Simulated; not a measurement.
An input:

```yaml
crystal:
  lattice:
    - [-1.7379403969, 1.7379403969, 1.7379403969]
    - [1.7379403969, -1.7379403969, 1.7379403969]
    - [1.7379403969, 1.7379403969, -1.7379403969]
  atoms:
    - { symbol: Li, position: [0.0, 0.0, 0.0] }
hamiltonian:
  xc: r2scan
  pseudopotentials:
    kind: paw
    paw:
      Li: "pseudopotentials/Li.paw"
basis:
  ecutwfc: 500
  fft_grid_basis: typed
kpoints:
  mp_grid: { grid: [13, 13, 13], shift: [0, 0, 0] }
magnetization:
  spin_polarized: false
scf:
  occupations: { method: methfessel_paxton, width: 0.03 }
  lower_state_search: "off"
output:
  stress: true
  write_density: true
  write_potential: true
  elf: true
  volumetric_format: npy
```

and its output:

```
Engine: dft, aarch64-unknown-linux-gnu
Pseudopotentials: kind: paw
Pseudopotential: Li, paw, valence charge 3, recommended cutoff 500 eV (meta_gga) 
Functional definition: r2SCAN
  parameter k0 = 0.174
  parameter k1 = 0.065
  parameter a1 = 4.9479
  exchange = r2scan_x(k0 = k0, k1 = k1, a1 = a1)
  correlation = r2scan_c
Crystal: 1 atoms, lattice volume = 20.997 Å³
Basis set: ecut = 500 eV, 555 PW (Γ), exchange–correlation on 96×96×96 points (64 copies of the dense FFT grid, shifted against one another)
Bands: 6, of which v1, the nominal top of the filled ones, is band 2 counted from 1 (1 counted from 0)
Symmetry: 48 space group operations
Space group: Im-3m (ITA 229), of the structure as read, at distance tolerance 2.8e-5 Å
k-points: 84 of 2197
Non-local potential: Li, projectors of the file, l = 0: 3, l = 1: 2, l = 2: 1
PAW form: soft (Blöchl's): semilocal exchange-correlation on the pseudo side does not see the compensation charge
PAW one-centre angular grid: Li, 302 points (default); XC on 327 of its mesh's 2665 points in the sphere
Initial density: superposition of atomic densities (neutral atoms: chi_scale 0, normalization atom), corrected by the library's trained network
Initial wavefunctions: pseudopotential atomic-orbital guess
Functional: x = r2scan, c = r2scan; τ floored in thin density (d = 2e-4 eV/Å³)
SCF iter   1: F=—  HF=-205.134618 eV  |F-HF|=—  |Δ(HF+E_count)|=         —  Δρ=2.23e-3  dr2=3.02e-4  dr2_τ=3.16e-4  ethr=1.77e-3  ⟨swp⟩=5.7  Hψ=4318  notcnv=0
SCF iter   2: F=—  HF=-205.134486 eV  |F-HF|=—  |Δ(HF+E_count)|=   1.33e-4  S|Δr|=    0.00e0  Δρ=1.04e-3  dr2=7.60e-5  dr2_τ=6.63e-6  ethr=1.01e-5  ⟨swp⟩=2.0  Hψ=1642  notcnv=0  defer=40
SCF iter   3: F=—  HF=-205.134493 eV  |F-HF|=—  |Δ(HF+E_count)|=   7.25e-6  S|Δr|=    0.00e0  Δρ=5.22e-5  dr2=3.03e-7  dr2_τ=1.54e-7  ethr=2.53e-6  ⟨swp⟩=2.0  Hψ=822  notcnv=0  defer=40
SCF iter   4: F=-205.134496 eV  HF=-205.134496 eV  |F-HF|=8.60e-10  |Δ(HF+E_count)|=   2.74e-6  S|Δr|=    0.00e0  Δρ=1.23e-5  dr2=8.05e-9  dr2_τ=1.62e-9  ethr=3.33e-9  ⟨swp⟩=9.1  Hψ=3073  notcnv=0
SCF 1 converged in 4 iterations: F = -205.134496 eV  dr2 = 8.05e-9
SCF converged after 4 iterations
Stability not checked: this state was not tested for a lower state beside it, because cold or Methfessel-Paxton smearing, or corrected tetrahedra, fill the levels in a way that the test cannot read (fill_not_monotonic; see scf.lower_state_search)
Free energy (F): -205.134496 eV
Harris-Foulkes:  -205.134496 eV  (|F-HF|=8.60e-10)
Internal energy: -205.134462 eV  (E = F + TS)
E sigma→0 (E₀):  -205.134487 eV
Entropy (-TS):   -0.000034 eV (-0.034 meV/atom)
Fermi energy:    1.003478 eV
--- Per-component energies (eV) ---
  E_band       = -94.905877
  E_kinetic    = 21.123400
  E_local      = -133.328322  (includes V_loc(G=0)·N_el)
  E_nonlocal   = -33.327678
  E_hartree    = 39.647482
  E_xc         = -9.588666
  E_vxc        = -13.661615  (∫ρ·V_xc dr)
  E_paw        = -21.816905  (= ΣΔE_a)
  E_vpaw       = -15.833050  (= ΣTr[D̂ρ^β])
  E_aug_tail   = -0.000099  (compensation charges beyond the density's cutoff)
  E_vtau       = 0.827416  (kinetic-family band-sum trace: ∫τ·v_τ [+ j·A + Jᵃ·Aᵃ] dr)
  E_ewald      = -67.843673
  E_smearing   = -0.000034  (= −TS)
  E_closure    = 0.000000  (closes the sum)
  Σ components = -205.134496   (vs F -205.134496, Δ=0.00e0)
--- Stress (GPa, compression-positive) ---
       -0.015649       0.000000      -0.000000
       -0.000000      -0.015649       0.000000
       -0.000000      -0.000000      -0.015649
  P = ⅓ Tr σ = -0.0156 GPa (-0.156 kbar)
--- Band table (eV; the first three rows and the last of 84) ---
  k-point 0: bands = ["-47.1954", "-2.9182", "16.7913", "16.7913", "16.7913", "21.1264"]
  k-point 1: bands = ["-47.1943", "-2.7960", "15.8726", "16.1564", "16.5595", "19.7458"]
  k-point 2: bands = ["-47.1915", "-2.4291", "13.5096", "15.0042", "15.9368", "18.3164"]
  k-point 83: bands = ["-47.1658", "6.0431", "7.0022", "7.0022", "9.0923", "9.9958"]
```

Command:

```sh
dft run input.yaml --threads 2 --pin off --max-ram 5120MiB --backend cpu --events-out ev --progress --plain --runs-dir out
```

On 2 threads of Arm Neoverse V1 (shared host) this took about 1.2 s of wall time and 2.2 s of CPU time, with 0.27 GiB at the peak.
